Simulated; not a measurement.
# How far is PAW off for AuCl?

```
Au Cl
1.0
     0.00000    3.01140    3.01140
     3.01140    0.00000    3.01140
     3.01140    3.01140    0.00000
Au Cl
1 1
Direct
  0.00000 0.00000 0.00000
  0.25000 0.25000 0.25000
```

Atom numbers follow the list: Au1, Cl2.

The cell was built from the zincblende type and relaxed in the same program, and has space group F-43m; it needn't be a known or the stable phase.

Spin–orbit coupling is left out, though it moves levels of the heavy atoms by tenths of an eV or more.

Methods: DFT, PBE, PAW with the program's default frozen-core files, scalar-relativistic; DFT, PBE, all-electron PAW with datasets made for the crystal, scalar-relativistic; DFT, PBE, all-electron LAPW, scalar-relativistic.

For PAW: a Γ-centred 13×13×13 k mesh, Fermi–Dirac smearing of 0.08 eV, cutoff 420 eV, no spin polarisation. The crystal-made all-electron datasets (AE datasets) take a cutoff of 260 eV at this cell. LAPW targets a basis error of 0.25 meV/atom. The runs share mesh, smearing and spin set-up. Plane-wave (PAW) pressures include the program's estimate of the Pulay term.

Stress and pressure are positive in compression.

Levels count from the Fermi level.

```csv
quantity,PAW,AE datasets,LAPW
pressure (GPa),0.01,0.02,0.02
highest filled level at Γ (eV),-0.142,-0.142,-0.142
lowest empty level at Γ (eV),7.074,7.076,7.076
highest filled level at X (eV),-1.589,-1.589,-1.589
lowest empty level at X (eV),3.274,3.275,3.274
highest filled level at W (eV),-1.144,-1.144,-1.144
lowest empty level at W (eV),3.235,3.235,3.235
```

PAW's pressure differs from the LAPW value by about 0.01 GPa or less.

Run times: 3 timed runs behind this (inputs of 2 atoms) took 19 to 65 s of wall time each, on one thread of Arm Neoverse V2. Launch command: `dft run input.yaml --threads 1 --pin off --max-ram 2048MiB --backend cpu --events-out ev --progress --plain --runs-dir out`. The hosts were shared with other jobs. The program was a development build.
